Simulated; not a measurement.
An input:

```yaml
crystal:
  lattice:
    - [0.0, 2.0527991859, 2.0527991859]
    - [2.0527991859, 0.0, 2.0527991859]
    - [2.0527991859, 2.0527991859, 0.0]
  atoms:
    - { symbol: Ag, position: [0.0, 0.0, 0.0] }
hamiltonian:
  xc: pbesol
  pseudopotentials:
    kind: paw
    paw:
      Ag: "pseudopotentials/Ag.paw"
basis:
  ecutwfc: 420
  fft_grid_basis: typed
kpoints:
  mp_grid: { grid: [22, 22, 22], shift: [0, 0, 0] }
magnetization:
  spin_polarized: false
scf:
  occupations: { method: fermi_dirac, width: 0.1 }
output:
  stress: true
```

Output

```
Warning: the record states the generating functional pbe (its physics header spells it `PBE`), which answers neither for hamiltonian.xc's functional nor for the pbesol family's — results may be inconsistent (PPs are generated against a specific XC)
Engine: dft, x86_64-unknown-linux-gnu
Pseudopotentials: kind: paw
Pseudopotential: Ag, paw, valence charge 19, recommended cutoff 420 eV (normal) 
Functional definition: PBEsol
  exchange = pbesol_x
  correlation = pbesol_c
Crystal: 1 atoms, lattice volume = 17.301 Å³
Basis set: ecut = 420 eV, 331 PW (Γ)
Bands: 14, of which v1, the nominal top of the filled ones, is band 10 counted from 1 (9 counted from 0)
Symmetry: 48 space group operations
Space group: Fm-3m (ITA 225), of the structure as read, at distance tolerance 2.6e-5 Å
k-points: 328 of 10648
Non-local potential: Ag, projectors of the file, l = 0: 3, l = 1: 2, l = 2: 2, l = 3: 1
PAW form: soft (Blöchl's): semilocal exchange-correlation on the pseudo side does not see the compensation charge
PAW frozen core: Ag, regenerated for the run's functional, and the local potential with it (the file was generated under x = pbe(κ = 0.804, μ = 0.2195149727645171), c = pbe(β = 0.06672455060314922))
PAW one-centre angular grid: Ag, 590 points (default); XC on 64 Gauss nodes
Initial density: superposition of atomic densities (neutral atoms: chi_scale 0, normalization atom), corrected by the library's trained network
Initial wavefunctions: pseudopotential atomic-orbital guess
Functional: x = pbesol(κ = 0.804, μ = 0.12345679012345678), c = pbesol(β = 0.046)
SCF iter   1: F=—  HF=-7522.249590 eV  |F-HF|=—  |Δ(HF+E_count)|=         —  Δρ=1.00e-2  dr2=1.63e-2  ethr=1.77e-3  ⟨swp⟩=4.7  Hψ=22705  notcnv=0
SCF iter   2: F=—  HF=-7522.245140 eV  |F-HF|=—  |Δ(HF+E_count)|=   4.45e-3  Δρ=2.68e-3  dr2=1.20e-3  ethr=8.58e-5  ⟨swp⟩=1.6  Hψ=7981  notcnv=0
SCF iter   3: F=—  HF=-7522.244794 eV  |F-HF|=—  |Δ(HF+E_count)|=   3.47e-4  Δρ=8.68e-4  dr2=4.12e-5  ethr=6.34e-6  ⟨swp⟩=2.4  Hψ=6181  notcnv=0
SCF iter   4: F=—  HF=-7522.244787 eV  |F-HF|=—  |Δ(HF+E_count)|=   6.45e-6  Δρ=1.26e-4  dr2=1.12e-6  ethr=2.17e-7  ⟨swp⟩=2.6  Hψ=7670  notcnv=0
iter 5 did not close the SCF: its close was put off for the readings that it lacked (scf_convergence_deferred on its scf_iter line)
SCF iter   5: F=-7522.244788 eV  HF=-7522.244788 eV  |F-HF|=3.09e-9  |Δ(HF+E_count)|=   2.75e-7  Δρ=9.16e-6  dr2=7.06e-9  ethr=5.88e-9  ⟨swp⟩=2.0  Hψ=7581  notcnv=0
SCF iter   6: F=-7522.244788 eV  HF=-7522.244788 eV  |F-HF|=5.28e-11  |Δ(HF+E_count)|=  1.36e-10  Δρ=6.85e-7  dr2=6.54e-11  ethr=3.72e-11  ⟨swp⟩=1.2  Hψ=13633  notcnv=0
SCF 1 converged in 6 iterations: F = -7522.244788 eV  dr2 = 6.54e-11
SCF converged after 6 iterations
Free energy (F): -7522.244788 eV
Harris-Foulkes:  -7522.244788 eV  (|F-HF|=5.28e-11)
Internal energy: -7522.237233 eV  (E = F + TS)
E sigma→0 (E₀):  -7522.241010 eV
Entropy (-TS):   -0.007554 eV (-7.554 meV/atom)
Fermi energy:    16.848346 eV
--- Per-component energies (eV) ---
  E_band       = -242.135067
  E_kinetic    = 526.905720
  E_local      = -2216.603801  (includes V_loc(G=0)·N_el)
  E_nonlocal   = 82.571415
  E_hartree    = 1005.132755
  E_xc         = -183.495984
  E_vxc        = -234.116039  (∫ρ·V_xc dr)
  E_paw        = -3834.526341  (= ΣΔE_a)
  E_vpaw       = -411.158694  (= ΣTr[D̂ρ^β])
  E_aug_tail   = 0.000310  (compensation charges beyond the density's cutoff)
  E_ewald      = -2902.544047
  E_core_change = 0.322739  (= ΣΔE_core)
  E_smearing   = -0.007554  (= −TS)
  E_closure    = 0.000000  (closes the sum)
  Σ components = -7522.244788   (vs F -7522.244788, Δ=0.00e0)
--- Stress (GPa, compression-positive) ---
       -4.047902       0.000000      -0.000000
        0.000000      -4.047902       0.000000
       -0.000000      -0.000000      -4.047902
  P = ⅓ Tr σ = -4.0479 GPa (-40.479 kbar)
```

Cost: a run of the PBEsol equation of state behind this needed 2.5 s on 4 threads (processor not recorded). The program was a development build.
